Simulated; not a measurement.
A crystal relaxed with r2SCAN in a plane-wave code has space group Pmn2_1 (No. 31) and a = 4.314 Å, b = 8.633 Å, c = 6.072 Å.

```json
{"atom": "Xx", "site": "2a", "x": "0.0000", "y": "0.6042", "z": "0.9858"}
{"atom": "Sb", "site": "2a", "x": "0.5000", "y": "0.5928", "z": "0.7851"}
{"atom": "Sn", "site": "2a", "x": "0.0000", "y": "0.1433", "z": "0.0153"}
{"atom": "Sb", "site": "2a", "x": "0.5000", "y": "0.1554", "z": "0.7138"}
```

r2SCAN gives an indirect gap of 0.27 eV, from Γ to Γ–Z (0.90 of the way from Γ); the least direct gap is 0.29 eV at Γ. A second conduction valley, at Γ, lies only 27 meV higher, so their order isn't settled. HSE06 gives an indirect gap of 0.55 eV, from Γ to Γ–Z (0.90 of the way from Γ); the least direct gap is 0.57 eV at Γ. A second conduction valley, at Γ, lies only 22 meV higher, so their order isn't settled. Meshes: r2SCAN 6×4×4, HSE06 4×2×4.

Q: Which element is Xx?
A. Mg
B. Sr
C. Ca
D. Be

A: D. Xx is Be: BeSnSb₂ as one 8-atom ordering (Pmn2_1) on the zincblende lattice. Be is surrounded by 4 Sb at 2.48–2.49 Å; Sb is surrounded by 3 Be at 2.48–2.49 Å and 1 Sn at 2.81 Å; Sn is surrounded by 4 Sb at 2.81–2.85 Å; Sb is surrounded by 1 Be at 2.49 Å and 3 Sn at 2.83–2.85 Å.

The cell comes from a prototype generator: it can be a known phase or a hypothetical one. Spin polarisation is off.

Spin-orbit coupling is left out, which matters wherever the heavy atoms make up the band edges.

Where an edge lies off the special points, it is a point of the mesh or the k point where a search put PBE's edge or least direct gap, reused for the other functionals, whose own edges may lie a little apart.

The meshes of the hybrids are coarse, so their gaps aren't converged to the digits shown.

Wall times with 8 atoms in the input: r2SCAN single point, 51 s on 2 threads; PBE band structure, 56 s on 2 threads; HSE06 single point, 2.8 min on one NVIDIA H100 GPU, with 2 threads; PBE relaxation, 2.9 min on 2 threads; r2SCAN relaxation, 3.2 min on 2 threads. They ran on 2 threads of AMD EPYC 7R13 (Zen 3), plus one NVIDIA H100 GPU for one of the runs. The times give a sense of scale, and aren't a controlled comparison. The hosts were shared with other jobs. The program was a development build.
